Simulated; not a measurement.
The calculation used DFT PBE, scalar-relativistic, plane waves, PAW. Each cell gets a short relaxation within its symmetry: 420 eV, a coarse mesh through Γ, smearing of 0.2 eV, at most 16 steps to 0.08 eV/Å and 0.8 GPa. No spin polarisation. Energies are free energies per atom, good to about 0.1 eV/atom between metallic cells, end volumes are rough, and groups of ends are read at 0.1 Å.

Two unrelaxed guesses for Sc2Ga5As:

A.

```yaml
crystal:
  lattice:
    - [4.57564, 0.00000, 0.00000]
    - [-2.28782, 3.96262, 0.00000]
    - [0.00000, 0.00000, 8.18734]
  atoms:
    - { symbol: Sc, position: [0.33333, 0.66667, 0.50000] }
    - { symbol: Sc, position: [0.66667, 0.33333, 0.50000] }
    - { symbol: Ga, position: [0.33333, 0.66667, 0.79062] }
    - { symbol: Ga, position: [0.33333, 0.66667, 0.20938] }
    - { symbol: Ga, position: [0.66667, 0.33333, 0.20938] }
    - { symbol: Ga, position: [0.66667, 0.33333, 0.79062] }
    - { symbol: Ga, position: [0.00000, 0.00000, 0.50000] }
    - { symbol: As, position: [0.00000, 0.00000, 0.00000] }
```

B.

```yaml
crystal:
  lattice:
    - [4.10000, 0.00000, 0.00000]
    - [0.00000, 4.10000, 0.00000]
    - [0.00000, 0.00000, 8.71000]
  atoms:
    - { symbol: Sc, position: [0.50000, 0.50000, 0.50000] }
    - { symbol: Sc, position: [0.00000, 0.00000, 0.00000] }
    - { symbol: Ga, position: [0.00000, 0.50000, 0.75000] }
    - { symbol: Ga, position: [0.50000, 0.00000, 0.75000] }
    - { symbol: Ga, position: [0.50000, 0.50000, 0.00000] }
    - { symbol: Ga, position: [0.00000, 0.50000, 0.25000] }
    - { symbol: Ga, position: [0.50000, 0.00000, 0.25000] }
    - { symbol: As, position: [0.00000, 0.00000, 0.50000] }
```

Task: Does the order of the two change on relaxation?

Result: As given, B is lower by 0.86 eV/atom. Relaxed, B is lower by 0.57 eV/atom, so the order holds. A goes from P6/mmm at 18.6 Å³/atom to P6/mmm at 22.0 Å³/atom and gains 0.34 eV/atom. B goes from P4/mmm at 18.3 Å³/atom to P4/mmm at 18.0 Å³/atom and gains 0.05 eV/atom. The closest pair in A goes from Sc–Ga at 2.38 Å to Ga–Ga at 2.53 Å. The closest pair in B goes from Sc–As, Sc–Ga and Ga–Ga at 2.90 Å to Sc–As, Sc–Ga and Ga–Ga at 2.78 Å. At the end: counting Ga or Sc atoms around As (for each partner element, those within 1.25 times its shortest distance or 1.15 times the sum of covalent radii, where it is the nearest in units of that sum or under 1.3; a plus sign parts groups by distance over the sum of covalent radii; the shortest distance is added where it exceeds 1.18 times the sum of covalent radii), A has As 12 from 3.2 Å and B has As 4+8.

Of two of the runs behind this (PBE cell relaxation; inputs of 8 atoms), the shorter took 60 s of wall time and the longer 1.7 min, on one thread of Intel Xeon at 2.7 GHz. Launch command: `dft run input.yaml --threads 1 --pin off --max-ram 2560MiB --backend cpu --events-out ev --progress --plain --runs-dir out`. The hosts were shared, so the times are rough. The program was a development build.
